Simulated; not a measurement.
Level of theory: DFT PBE, scalar-relativistic, plane waves, PAW. Settings: cutoff 420 eV, Γ-centred meshes spaced at most about 0.3 Å⁻¹, and about 0.25 Å⁻¹ or finer for metals (2π included), Gaussian smearing. No spin polarisation in the final relaxations.

Temperature and zero-point effects are left out. All come from trial cells, and lower structures may exist.

Question: Order these relaxed structures of In3GaN4 by energy, lowest first, with the energy over the lowest of them.
A.

Space group P-43m (No. 215). a = 4.922 Å, b = 4.922 Å, c = 4.922 Å, α = 90.00°, β = 90.00°, γ = 90.00°
| atom | site | symmetry | x | y | z |
| --- | --- | --- | --- | --- | --- |
| In | 3c | -42.m | 0.5000 | 0.0000 | 0.5000 |
| Ga | 1a | -43m | 0.0000 | 0.0000 | 0.0000 |
| N | 4e | .3m | 0.2347 | 0.7653 | 0.7653 |

B.

Space group Pm-3m (No. 221). a = 4.624 Å, b = 4.624 Å, c = 4.624 Å, α = 90.00°, β = 90.00°, γ = 90.00°
| atom | site | symmetry | x | y | z |
| --- | --- | --- | --- | --- | --- |
| In | 3d | 4/mm.m | 0.0000 | 0.5000 | 0.0000 |
| Ga | 1b | m-3m | 0.5000 | 0.5000 | 0.5000 |
| N | 3c | 4/mm.m | 0.5000 | 0.0000 | 0.5000 |
| N | 1a | m-3m | 0.0000 | 0.0000 | 0.0000 |

C.

Space group Cmmm (No. 65). a = 6.568 Å, b = 9.154 Å, c = 3.293 Å, α = 90.00°, β = 90.00°, γ = 90.00°
```tsv
atom	site	symmetry	x	y	z
In	4e	..2/m	0.2500	0.2500	0.0000
In	2d	mmm	0.0000	0.0000	0.5000
Ga	2c	mmm	0.5000	0.0000	0.5000
N	4g	2mm	0.7542	0.0000	0.0000
N	4j	m2m	0.5000	0.7756	0.5000
```

Answer: A (0 meV/atom), C (291 meV/atom), B (316 meV/atom). Forms: A In and Ga ordered on zinc blende sites, P-43m; C In and Ga ordered on rock salt sites, Cmmm; B In and Ga ordered on rock salt sites, Pm-3m. Counting N atoms around Ga and In (those within 1.25 times the shortest such distance or 1.15 times the sum of covalent radii; a plus sign parts nearer from farther groups; the shortest distance is added where it is long for a bond; a slash parts the counts of unlike sites): A has In 4, Ga 4; C has In 4+2/6, Ga 2+4; B has In 6, Ga 6 from 2.3 Å.

Cells relaxed within their symmetry can be saddle points. Some structure types and database cells were kept out of the candidates from the start, so a known form may be missing.

Time and hardware: 3 of the runs behind this (PBE cell relaxation; inputs of 8 atoms) needed 21 to 91 s of wall time each, on one thread of Arm Neoverse V2. Launch command: `dft run input.yaml --threads 1 --pin off --max-ram 2560MiB --backend cpu --events-out ev --progress --plain --runs-dir out`. The hosts were shared, so the times are rough. The program was a development build.
